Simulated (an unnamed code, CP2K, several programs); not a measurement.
Energy against volume for BaMg2P2 built on the CaAl2Si2 prototype, at fixed shape and fractional coordinates, computed by several methods (PBE and r2SCAN, where shown, with plane waves in the unnamed code); the cell shown is that of r2SCAN. With free coordinates or axes held, a curve is too stiff, and on another method's shape its minimum isn't the method's own volume. It is trigonal, P-3m1 (No. 164); a = 4.368 Å, c = 7.606 Å in the conventional setting, 25.13 Å³ an atom. Ba is surrounded by 6 P at 3.29 Å; Mg is surrounded by 4 P at 2.62–2.63 Å; P is surrounded by 4 Mg at 2.62–2.63 Å and 3 Ba at 3.29 Å. Simulation only: spin-unpolarised, and no claim that this is the phase found in nature. Energies count from each curve's lowest point; fits are third-order Birch-Murnaghan.

```cif
data_structure
_symmetry_space_group_name_H-M 'P 1'
_symmetry_Int_Tables_number 1
_cell_length_a 4.3679
_cell_length_b 4.3679
_cell_length_c 7.6062
_cell_angle_alpha 90.000
_cell_angle_beta 90.000
_cell_angle_gamma 120.000
_cell_volume 125.67
loop_
_atom_site_label
_atom_site_type_symbol
_atom_site_fract_x
_atom_site_fract_y
_atom_site_fract_z
_atom_site_occupancy
Ba1 Ba 0.00000 0.00000 0.00000 1
Mg1 Mg 0.33333 0.66667 0.62241 1
Mg2 Mg 0.66667 0.33333 0.37759 1
P1 P 0.33333 0.66667 0.27744 1
P2 P 0.66667 0.33333 0.72256 1
```

light PBE (260 eV, its own mesh), on the shape of the cell shown:
```tsv
V (Å³/atom)	E (meV/atom)
23.123	35.70
24.129	10.21
25.134	0.00
26.139	2.60
27.145	18.21
28.150	41.89
```
The points scatter about a smooth fit, as a low cutoff and a light mesh can make them, so no fit is quoted.

PBE, on the shape of its own relaxed cell:
```csv
V (Å³/atom),E (meV/atom)
23.761,16.52
24.520,3.92
25.278,0.00
26.036,3.53
26.795,13.43
```
V₀ = 25.28 Å³ an atom and B₀ = 52 GPa.

r2SCAN, on the shape of its own relaxed cell:
```
V (Å³/atom)  E (meV/atom)
     23.626         17.58
     24.380          4.18
     25.134          0.00
     25.888          3.74
     26.642         14.27
```
V₀ = 25.14 Å³ an atom and B₀ = 56 GPa.

PBE/DZVP (CP2K), on the shape of the cell shown:

| V (Å³/atom) | E (meV/atom) |
| --- | --- |
| 22.118 | 125.82 |
| 23.626 | 45.77 |
| 25.134 | 3.59 |
| 26.642 | 0.00 |
| 28.150 | 18.09 |

The points scatter about a smooth fit, so no fit is quoted.

PBE/SZV (CP2K), on the shape of the cell shown:

| V (Å³/atom) | E (meV/atom) |
| --- | --- |
| 22.118 | 303.62 |
| 23.626 | 170.00 |
| 25.134 | 78.54 |
| 26.642 | 27.55 |
| 28.150 | 0.00 |

The lowest point is an end point, so the minimum isn't bracketed.

Wall time of the runs with 5 atoms in the input, where recorded: PBE single point in the unnamed code (11 runs), 0.94 to 3.2 s each; r2SCAN single point in the unnamed code (5 runs), 6 to 6.5 s each. They ran on 2 threads of Arm Neoverse V2. The hosts were shared, so the times are rough. The unnamed code was a development build.
